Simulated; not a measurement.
Here is a calculation.

The input input.yaml:

```yaml
crystal:
  lattice:
    - [2.918, 0.0, 0.0]
    - [0.0, 2.918, 0.0]
    - [0.0, 0.0, 4.18952]
  atoms:
    - { symbol: Ag, position: [0.0, 0.0, 0.0] }
    - { symbol: Au, position: [0.5, 0.5, 0.5] }
hamiltonian:
  xc: r2scan
  pseudopotentials: { kind: paw }
  dispersion: d4
kpoints:
  mp_grid: { grid: [9, 9, 6] }
scf:
  occupations: { method: fermi_dirac, width: 0.05 }
output:
  forces: true
  stress: true
  eigenvalues: true
relax:
  f_tol: 0.01
  max_steps: 40
  cell: { stress_tol: 0.05 }
```

Potentials or basis: built-in PAW.

Command:

```console
$ dft run input.yaml --threads 2 --pin off --max-ram 5632MiB --backend cpu --events-out ev --progress --plain --runs-dir out
```

**Question.** Estimate the relaxed cell.

**Answer.** a = 2.869 Å, b = 2.869 Å, c = 4.166 Å, α = 90.00°, β = 90.00°, γ = 90.00°.

**Question.** What does it give for the space group after relaxing (to 0.05 Å)?

**Answer.** P4/mmm (No. 123).

Final structure:
```xyz
2
Lattice="2.8686 0.0000 0.0000 0.0000 2.8686 0.0000 0.0000 0.0000 4.1658" Properties=species:S:1:pos:R:3 pbc="T T T"
Ag    0.0000    0.0000    0.0000
Au    1.4343    1.4343    2.0829
```

 Spin-orbit coupling is left out, which matters for the levels of Au.

Timing: the r2SCAN+D4 cell relaxation behind this (2 atoms in its input) took 13 s (wall time) on 2 threads of Intel Xeon Platinum 8488C (Sapphire Rapids), with a peak memory of 0.52 GiB. The host was shared, and the program was a development build.
